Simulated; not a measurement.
# LuAu, a known structure type with other elements, at an estimated volume

```
CELL_PARAMETERS angstrom
3.39626 0.00000 0.00000
0.00000 3.39626 0.00000
0.00000 0.00000 3.39626
ATOMIC_POSITIONS crystal
Au 0.00000 0.00000 0.00000
Lu 0.50000 0.50000 0.50000
```

Single point with r2SCAN, no spin polarisation. Cutoff 500 eV, PAW datasets, 10×10×10 Γ-centred k mesh, methfessel-paxton filling (width 0.058 eV).

**Question.** Is it stable against the elements?

**Answer.** -0.86 eV an atom against the elements' usual phases (free molecules for gases, crystals otherwise, with no correction for O₂ or N₂), so it is bound against them; other compounds may still compete. Relaxing would lower it.

**Question.** What do density and ELF say about some of the short contacts?

**Answer.** Au–Lu at 2.94 Å: least valence density 0.23 e/Å³ and ELF 0.19 there. Au–Au at 3.40 Å: least valence density 0.18 e/Å³ and ELF 0.28 there. Lu–Lu at 3.40 Å: least valence density 0.10 e/Å³ and ELF 0.08 there. These are pseudo-fields; inside the PAW spheres they differ from the all-electron ones.

**Question.** Give the Bader charges.

**Answer.** Bader charges in e: Lu +1.65, Au -1.65. In the mean Lu gives up most and Au takes most.

**Question.** What does the stress say?

**Answer.** The pressure is 12.4 GPa (compression positive), so with the atoms held at these fractions the cell would first expand.

**Question.** What happens at the Fermi level?

**Answer.** It is a metal, with about 0.86 states/eV a cell as the mean within 0.25 eV of the Fermi level, mostly Lu d (60 %).

**Question.** Are the atoms at rest?

**Answer.** The forces vanish by the symmetry of the sites.

Origin: a known structure type with other elements, at an estimated volume, so it need not be a known compound.

Cost: the run behind this (2 atoms in its input) needed 20 s on one thread (processor not recorded). The program was a development build.
